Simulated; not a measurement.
## ZrNb2N3 under compression: one row to predict

The cell was found from a proposed guess, not taken from experiment.

These are results of an electronic-structure code, DFT PBE, scalar-relativistic, plane waves, PAW, not measurements. Plane waves to 420 eV, a 12×12×12 mesh through Γ for the 6-atom cell and 0.10 eV Gaussian smearing; no spin polarisation.

```cif
data_structure
_symmetry_space_group_name_H-M 'R-3m:H'
_symmetry_Int_Tables_number 166
_cell_length_a 3.0640
_cell_length_b 3.0640
_cell_length_c 24.7123
_cell_angle_alpha 90.000
_cell_angle_beta 90.000
_cell_angle_gamma 120.000
_cell_volume 200.91
loop_
_atom_site_label
_atom_site_type_symbol
_atom_site_symmetry_multiplicity
_atom_site_Wyckoff_symbol
_atom_site_fract_x
_atom_site_fract_y
_atom_site_fract_z
_atom_site_occupancy
Zr1 Zr 3 a 0.00000 0.00000 0.00000 1
Nb1 Nb 6 c 0.00000 0.00000 0.77709 1
N1 N 3 b 0.66667 0.33333 0.83333 1
N2 N 6 c 0.66667 0.33333 0.94230 1
```

The cell was set to several volumes, with shape and atoms relaxed at each where symmetry leaves them free. Pressure is positive in compression, and energies count from the lowest row. No row has a gap on its mesh.

```
row  V (Å³/atom)  P (GPa)  ΔE (meV/atom)
  1        9.822    48.54          181.3
  2       10.157        ?              ?
  3       10.492    20.40           40.4
  4       10.827     9.40            9.6
  5       11.162     0.02            0.0
  6       11.497    -7.96            8.5
  7       11.832   -14.76           32.5
  8       12.278   -22.26           84.5
```

Problem. Find B = −V·ΔP/ΔV from rows 4 and 6 and from rows 1 and 3, and from the two its slope B′ and its value B0 at zero pressure.

Solution. Rows 4 and 6 give −(10.827 + 11.497)/2 × (-7.96 − (9.40))/(11.497 − 10.827) = 289.2 GPa at a mean pressure of 0.72 GPa. Rows 1 and 3 give −(9.822 + 10.492)/2 × (20.40 − (48.54))/(10.492 − 9.822) = 426.6 GPa at a mean pressure of 34.47 GPa. So B′ = (426.6 − 289.2)/(34.47 − (0.72)) = 4.07 and B0 = 289.2 − 4.07 × (0.72) = 286.3 GPa. A third-order Birch–Murnaghan fit to all the energies gives B0 = 287.7 GPa and B′ = 4.3.

Problem. Estimate the pressure and energy of row 2.

Solution. From row 5, V0 = 11.162 × (1 + (0.02)/286.3) = 11.163 Å³/atom. Murnaghan's form P = (B0/B′)·[(V0/V)^B′ − 1] gives (286.3/4.07) × [(11.163/10.157)^4.07 − 1] = 32.97 GPa; the computed pressure is 33.34 GPa, so the estimate is off by -0.37 GPa. The work of compression from row 3, with the mean of the two pressures, gives ΔE = 40.4 + (32.97 + 20.40)/2 × (10.492 − 10.157)/160.2 × 1000 = 96.2 meV/atom (1 eV/Å³ = 160.2 GPa); the computed value is 96.1 meV/atom.

All volumes keep the k mesh of the relaxed cell. A structure relaxed within its symmetry needn't be a true minimum.

Wall times with 6 atoms in the input, where recorded: PBE cell relaxation (2 runs), 15 s to 2.8 min each; PBE fixed-volume relaxation (7 runs), 91 s to 1.8 min each. They ran on one thread of Arm Neoverse V1. Launch command: `dft run input.yaml --threads 1 --pin off --max-ram 2560MiB --backend cpu --events-out ev --progress --plain --runs-dir out`. The times give a sense of scale, and aren't a controlled comparison. The hosts were shared, so the times are rough. The program was a development build.
